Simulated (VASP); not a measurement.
Set up this calculation in VASP 6.6.1, as the native input.

```
Task                   : single point
Functional             : LDA
Potentials or basis    : VASP PAW LDA potentials, release 64 (Sc_sv)
Cutoff                 : 520 eV
k mesh                 : 17 × 17 × 4
Occupations            : methfessel-paxton, width 0.1 eV
Spin                   : no spin polarisation
Dipole correction      : no
Further INCAR settings : ALGO = Normal; EDIFF = 1e-07
```

The structure of Sc (an interface model) lies in POSCAR:

```
Sc                                      
1.0
    3.2219523100      0.0000000000      0.0000000000
   -1.6109761500      2.7902925800      0.0000000000
    0.0000000000      0.0000000000     20.0899397928
  Sc            
     8
Direct
     0.0000000000000000    0.0000000000000000    0.0008096677185857
     0.3333330000000032    0.6666669999999968    0.1250000000000000
     0.0000000000000000    0.0000000000000000    0.2491903322814143
     0.3333330000000032    0.6666669999999968    0.3750000000000000
     0.6666669999999968    0.3333330000000032    0.5008096677185857
     0.3333330000000032    0.6666669999999968    0.6250000000000000
     0.6666669999999968    0.3333330000000032    0.7491903322814143
     0.3333330000000032    0.6666669999999968    0.8750000000000000
```

The cell was built by a generator and needn't be a form met in nature.

One way to write it, as run:

INCAR

```
PREC     = Accurate       # precision mode
ENCUT    = 520            # plane-wave cutoff, eV
EDIFF    = 1E-7           # SCF threshold, eV
ISMEAR   = 1              # smearing method
SIGMA    = 0.1            # smearing width, eV
LREAL    = False          # projectors in reciprocal space
LASPH    = True           # aspherical terms in the spheres
NELM     = 100            # most SCF steps
ALGO     = Normal         # electronic algorithm
ISIF     = 2              # what is computed and relaxed
LWAVE    = False          # write WAVECAR
LCHARG   = False          # write CHGCAR
GGA      = CA             # functional
KPAR     = 2
```

KPOINTS

```
Automatic mesh
0
Gamma
  17 17 4
```

Potentials or basis: VASP PAW LDA potentials, release 64 (Sc_sv).

Run with:

```bash
$ cat potpaw_LDA.64/Sc_sv/POTCAR > POTCAR
$ mpirun -np 2 vasp_std > vasp.out
```

Results of the run:

| Quantity | Value |
| --- | --- |
| Pressure | -0.3 GPa |
| Band gap on the k mesh | none (metal or under the smearing width) |

It took 8.4 min on 2 MPI ranks on Intel(R) Xeon(R) Platinum 8259CL CPU @ 2.50GHz (Skylake/Cascade Lake), with other jobs on the host, peak memory 0.66 GiB a rank.
